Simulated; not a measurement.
The cell below belongs to a search over invented structures; it isn't taken from experiment.

Input and command of a plane-wave DFT calculation:

```yaml
crystal:
  lattice:
    - [2.7323954024, 0.0, 0.0]
    - [-1.3661977012, 2.3663238317, 0.0]
    - [0.0, 0.0, 7.4792885837]
  atoms:
    - { symbol: Be, position: [0.0, 0.0, 0.0179138165] }
    - { symbol: Be, position: [0.6666666667, 0.3333333333, 0.3127022094] }
    - { symbol: Co, position: [0.3333333333, 0.6666666667, 0.6458327045] }
    - { symbol: O, position: [0.6666666667, 0.3333333333, 0.0912530798] }
    - { symbol: O, position: [0.3333333333, 0.6666666667, 0.3824865246] }
    - { symbol: O, position: [0.0, 0.0, 0.7998116652] }
basis:
  ecutwfc: 420
kpoints:
  mp_grid: { grid: [12, 12, 4] }
hamiltonian:
  xc: pbe
scf:
  occupations: { method: gaussian, width: 0.1 }
output:
  forces: true
  stress: true
  eigenvalues: true
relax:
  adjacent_minimum: "off"
  f_tol: 0.01
  max_steps: 40
  cell: { stress_tol: 0.05 }
```

```bash
dft run input.yaml --threads 1 --pin off --max-ram 2560MiB --backend cpu --events-out ev --progress --plain --runs-dir out
```

Processor: Intel(R) Xeon(R) Platinum 8375C CPU @ 2.90GHz (Ice Lake), 1 thread, on a host shared with other jobs.

Estimate time, memory and problem size.

About 77 s, peak memory 0.43 GiB. It solves 26 bands at 69 k points (after reduction by symmetry) with about 955 plane waves (on the last cell), in 73 SCF iterations over 11 ionic steps.
